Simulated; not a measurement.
Theory: DFT PBE, scalar-relativistic, plane waves, PAW. All cells share a 420 eV cutoff and Γ-centred k meshes spaced at most about 0.3 Å⁻¹ (about 0.25 or finer for metals, 2π included). No spin polarisation.

These are static total energies at zero pressure.

Compare these two cells of YTl4, each relaxed at this level.

A. Space group C2/m (No. 12), monoclinic, a = 11.164 Å, b = 4.573 Å, c = 7.881 Å, β = 134.8°. Y is surrounded by 12 Tl at 3.38–3.55 Å; around Tl on its first site lie 9 Tl at 3.38–3.55 Å and 3 Y at 3.39–3.53 Å; around Tl on its second site lie 9 Tl at 3.38–3.55 Å and 3 Y at 3.38–3.55 Å.

B. Space group P6/mmm (No. 191), hexagonal, a = 5.243 Å, c = 6.720 Å. Y is surrounded by 12 Tl at 3.48 Å; Tl is surrounded by 3 Tl at 3.03 Å, 2 Tl at 3.29–3.43 Å and 3 Y at 3.48 Å.

Task: Which is lower in energy, and by how much?

Result: A is lower, by 153 meV/atom. A has Y and Tl ordered on fcc sites, space group C2/m (No. 12), 28.6 Å³/atom and no gap on its mesh; B has space group P6/mmm (No. 191), 32.0 Å³/atom and no gap. Counting all near atoms (those within 1.25 times the shortest distance at each site), A has Y 12, Tl 12 and B has Y 12, Tl 8. The denser one is the lower, and pressure would at first widen the difference. Origin: A, invented, then shaken at random and relaxed again; B, invented.

These runs have no spin–orbit coupling, which can matter for Tl. Cells relaxed within their symmetry can be saddle points.
